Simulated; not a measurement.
BaF2 in the fluorite structure, relaxed with r2SCAN. It is cubic, Fm-3m (No. 225); a = 6.194 Å in the conventional setting, 19.81 Å³ an atom. Ba has 8 F at 2.68 Å; F has 4 Ba at 2.68 Å.

The axes x, y and z are those of this cell:
```
CELL_PARAMETERS angstrom
0.00000 3.09716 3.09716
3.09716 0.00000 3.09716
3.09716 3.09716 0.00000
ATOMIC_POSITIONS crystal
Ba 0.00000 0.00000 0.00000
F 0.25000 0.25000 0.25000
F 0.75000 0.75000 0.75000
```

Unstrained: With PBE the valence top lies at Γ–K (0.61 of the way from Γ) and the conduction bottom at Γ, 6.840 eV higher; the smallest vertical gap, at Γ, is 6.940 eV. The r2SCAN gap is indirect, 7.412 eV (Γ–K (0.61 of the way from Γ) to Γ), below the direct gap of 7.516 eV at Γ. HSE06 gives an indirect gap of 8.765 eV, from Γ–K (0.61 of the way from Γ) to Γ; the least direct gap is 8.876 eV at Γ. Meshes: PBE 8×8×8, r2SCAN 8×8×8, HSE06 6×6×6. Strains are changes of length per length, and xy shears are angles. After each strain the atoms were relaxed again with r2SCAN in this cell and within any symmetry left, so distortions that break it or need a larger cell weren't tested; points keep the names that they have in the unstrained zone. The values are computed, spin-unpolarised, and not measurements.

Task: One strain changed the r2SCAN stress by xx -0.49, yy -0.49, zz -0.01 GPa (compression positive) and the gap by -0.034 eV (PBE), -0.033 eV (r2SCAN), -0.033 eV (HSE06). Which kind of strain was it, and roughly how large?

Result: Epitaxial +0.5 % in the xy plane, free normal strain -0.46 %. The pattern of the stress gives the kind; the size needs the stiffness, so it is an estimate.

Task: One strain changed the r2SCAN stress by xx +4.28, yy +4.28, zz +4.28 GPa (compression positive) and the gap by +0.268 eV (PBE), +0.255 eV (r2SCAN), +0.272 eV (HSE06). Which kind of strain was it, and roughly how large?

Result: Isotropic -2.0 % on every length. The pattern of the stress gives the kind; the size needs the stiffness, so it is an estimate.

Task: Apply epitaxial -1.5 % in the plane normal to [111], free normal strain +1.41 %. How far does the gap move, against the unstrained cell?

Result: PBE: the gap goes from 6.840 to 6.906 eV (+0.066 eV). r2SCAN: the gap goes from 7.412 to 7.475 eV (+0.063 eV). HSE06: the gap goes from 8.765 to 8.831 eV (+0.066 eV). The r2SCAN energy rises by 2.9 meV an atom.

Task: Estimate what isotropic -4.0 % on every length does to the gap.

Result: PBE: the gap goes from 6.840 to 7.375 eV (+0.535 eV); the edges go from Γ–K (0.61) → Γ to Γ–K (0.65) → Γ. r2SCAN: the gap goes from 7.412 to 7.920 eV (+0.508 eV); the edges go from Γ–K (0.61) → Γ to Γ–K (0.65) → Γ. HSE06: the gap goes from 8.765 to 9.304 eV (+0.539 eV); the edges go from Γ–K (0.61) → Γ to Γ–K (0.65) → Γ. The r2SCAN energy rises by 63.6 meV an atom.

Task: Estimate what xy shear, engineering strain (angle) -1.0 % does to the gap.

Result: PBE: the gap goes from 6.840 to 6.837 eV (-0.003 eV). r2SCAN: the gap goes from 7.412 to 7.409 eV (-0.003 eV). HSE06: the gap goes from 8.765 to 8.762 eV (-0.003 eV). The r2SCAN energy rises by 0.2 meV an atom.

Spin-orbit coupling is left out.

Where an edge lies off the special points, it is a point of the mesh or the k point where a search put PBE's edge or least direct gap, reused for the other functionals, whose own edges may lie a little apart.

The meshes of the hybrids are coarse, so their gaps aren't converged to the digits shown.

Wall times with 3 atoms in the input: PBE single point (6 runs), 0.86 to 1.9 s each; r2SCAN single point (6 runs), 1.9 to 5.4 s each; HSE06 single point (6 runs), 44 to 65 s each. They ran on 4 threads of Arm Neoverse V1. Launch command: `dft run input.yaml --threads 4 --pin off --max-ram 4608MiB --backend cpu --events-out ev --progress --plain --runs-dir out`. This isn't a like-for-like benchmark. The hosts were shared with other jobs. The program was a development build.
